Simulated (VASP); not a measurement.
Runs of VASP 6.6.1 on GeS. It takes space group F-43m (No. 216, cubic). The conventional cell has a = 5.990 Å, b = 5.990 Å, c = 5.990 Å, α = 90.00°, β = 90.00°, γ = 90.00°. Around Ge (site symmetry -43m) lie 4 S at 2.59 Å. S (site symmetry -43m) has 4 Ge at 2.59 Å as nearest neighbours. The cell was built by a generator and needn't be a form met in nature.

```csv
task,level,potentials or basis,cell,k mesh,cutoff (eV),gap on the mesh (eV),pressure (GPa),relaxed volume (Å³/atom)
single point,PBEsol,"VASP PAW PBE potentials, release 64 (Ge_d, S)","F-43m, 26.86 Å³/atom",6 × 6 × 6,520,none,0.0,-
relaxation of cell and atoms,PBEsol,"VASP PAW PBE potentials, release 64 (Ge_d, S)",relaxed,6 × 6 × 6,600,none,0.0,(a)
single point,PBE,"VASP PAW PBE potentials, release 64 (Ge_d, S)","F-43m, 28.34 Å³/atom",8 × 8 × 8,520,0.05,0.0,-
relaxation of cell and atoms,PBE,"VASP PAW PBE potentials, release 64 (Ge_d, S)",relaxed,8 × 8 × 8,600,0.04,0.0,(b)
single point,LDA,"VASP PAW LDA potentials, release 64 (Ge_d, S)","F-43m, 27.73 Å³/atom",8 × 8 × 8,520,none,-2.6,-
```

Alike in all rows: no spin polarisation; smearing fermi-dirac 0.02 eV.

Q: Estimate the missing entries.

A: (a) 26.89; (b) 28.20.

Caveats: the PAW data sets were made with another functional, which shifts forces and pressure a little (some runs); the volume moved by over 15 % at a fixed basis, so the end points are rough (some runs).

A k mesh can miss the band edges, and the runs leave out spin-orbit coupling on Ge.

A gap of «none» marks a metal or a gap under the smearing width.

Wall times with 2 atoms in the input: PBEsol single point, 8.6 s; LDA single point, 13 s; PBE single point, 14 s; PBEsol cell relaxation, 46 s; PBE cell relaxation, 74 s. They ran on one MPI rank of AMD EPYC 9R45 (Zen 5). Launch command: `mpirun -np 1 vasp_std > vasp.out`. Each time covers all that its run computed. The hosts were shared, so the times are rough.
